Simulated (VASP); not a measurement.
Crystal: Zr2CrN2.

```
Zr Cr N
1.0
     3.63187    0.00000    0.00000
    -1.81593    3.14529    0.00000
     0.00000    0.00000    6.07181
Zr Cr N
2 1 2
Direct
  0.66667 0.33333 0.73275
  0.33333 0.66667 0.26725
  0.00000 0.00000 0.00000
  0.33333 0.66667 0.63567
  0.66667 0.33333 0.36433
```

The cell was built by a generator and needn't be a form met in nature.

* Program: VASP 6.6.1
* Task: relaxation of cell and atoms
* Functional: PBE
* Potentials or basis: VASP PAW PBE potentials, release 64 (Zr_sv, Cr_pv, N)
* Cutoff: 520 eV
* k mesh: 4 × 4 × 3
* Occupations: gaussian, width 0.15 eV
* Spin: collinear spin, ferromagnetic start
* Starting moments: [0.0, 0.0, 3.0, 0.0, 0.0] μB

At the start: pressure 20.2 GPa; volume 13.87 Å³/atom.

Task: How do energy, volume and symmetry change on relaxing?

Result: Over 14 steps the energy falls by 198.3 meV/atom and the volume is 15.78 Å³/atom (+13.8 %); space group P-3m1 (No. 164, to 0.05 Å); moment 0.20 μB per cell.

Step by step:
| step | energy change (eV) | largest force (eV/Å) | pressure (GPa) | volume (Å³) |
| --- | --- | --- | --- | --- |
| 1 | 0.0000 | 3.3345 | 20.16 | 69.36 |
| 2 | 0.3083 | 1.9000 | -19.60 | 88.36 |
| 3 | -0.1207 | 2.2595 | -5.12 | 75.93 |
| 4 | -0.1383 | 2.1672 | -8.28 | 77.90 |
| 5 | -0.7885 | 0.4011 | 0.70 | 76.05 |
| 6 | -0.7997 | 0.5181 | 2.09 | 75.76 |
| 7 | -0.8533 | 0.5554 | 0.32 | 77.52 |
| 8 | -0.8635 | 0.5844 | -1.88 | 79.32 |
| 9 | -0.9434 | 0.4830 | -0.16 | 78.54 |
| 10 | -0.9469 | 0.4521 | 0.56 | 78.43 |
| 11 | -0.9509 | 0.4119 | 1.75 | 78.22 |
| 12 | -0.9648 | 0.4166 | 3.14 | 77.79 |
| 13 | -0.9878 | 0.1818 | 1.78 | 78.45 |
| 14 | -0.9916 | 0.0673 | 0.40 | 78.91 |

Final structure:
```yaml
crystal:
  lattice:
    - [3.53460, 0.00000, 0.00000]
    - [-1.76730, 3.06105, 0.00000]
    - [0.00000, 0.00000, 7.29349]
  atoms:
    - { symbol: Zr, position: [0.66667, 0.33333, 0.68685] }
    - { symbol: Zr, position: [0.33333, 0.66667, 0.31315] }
    - { symbol: Cr, position: [0.00000, 0.00000, 0.00000] }
    - { symbol: N, position: [0.33333, 0.66667, 0.62569] }
    - { symbol: N, position: [0.66667, 0.33333, 0.37431] }
```

Caveat: the k mesh is coarse (spacing up to 0.50 Å⁻¹), so the values aren't converged.

Run time: the PBE cell relaxation behind this (5 atoms in its input) took 4.2 min of wall time on one MPI rank of Intel Xeon 6975P-C (Granite Rapids). Launch command: `mpirun -np 1 vasp_std > vasp.out`. The host was shared, so the time is rough.
